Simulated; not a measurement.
Stability checks on a candidate for Al5Ni2Pd3

The structure comes from a generated guess, relaxed at this level; another structure or a mixture of phases may lie lower.

Computed with an electronic-structure code, DFT PBE, scalar-relativistic, plane waves, PAW. Plane waves to 420 eV, a 12×12×4 mesh through Γ for the 10-atom cell and 0.10 eV Gaussian smearing; no spin polarisation.

```
CELL_PARAMETERS angstrom
2.98125 0.00000 0.00000
0.00000 2.98125 0.00000
0.00000 0.00000 15.28689
ATOMIC_POSITIONS crystal
Al 0.50000 0.50000 0.10583
Al 0.50000 0.50000 0.28810
Al 0.50000 0.50000 0.50000
Al 0.50000 0.50000 0.71190
Al 0.50000 0.50000 0.89417
Ni 0.00000 0.00000 0.19649
Ni 0.00000 0.00000 0.80351
Pd 0.00000 0.00000 0.00000
Pd 0.00000 0.00000 0.39464
Pd 0.00000 0.00000 0.60536
```

The zero of energy is the elements' standard structures at the same level; no fitted shifts are applied.

Question: These tests were run: energy against the elements; phonons at Γ; elastic tensor. What do they show?

Answer:

```
                       test                       result
energy against the elements                −0.77 eV/atom
               phonons at Γ  lowest optical mode 67 cm⁻¹
             elastic tensor      least eigenvalue 47 GPa
```

It fails none of these tests. Other phases of the system weren't compared here, so this isn't yet thermodynamic stability. Phonons away from Γ weren't computed.

Trial moments died out on the coarse mesh, so the last step has no spin; another magnetic start might hold. The run for the phonons used a 12×12×4 k mesh and Fermi–Dirac smearing of 0.15 eV. The run for the elastic tensor used a 12×12×4 k mesh and Fermi–Dirac smearing of 0.15 eV.

Wall times, where recorded: PBE single point (10 atoms), 18 s; PBE cell relaxation (2 runs, 10 atoms), 65 s to 2.4 min each; PBE phonon run, 13 min; PBE elastic-constant run (10 atoms), 19 min. They ran on 4 threads of Intel Xeon at 2.5 GHz (Skylake/Cascade Lake). Launch command: `dft run input.yaml --threads 4 --pin off --max-ram 8192MiB --backend cpu --events-out ev --progress --plain --runs-dir out`. Each time covers all that its run computed. The hosts were shared, and the program was a development build.
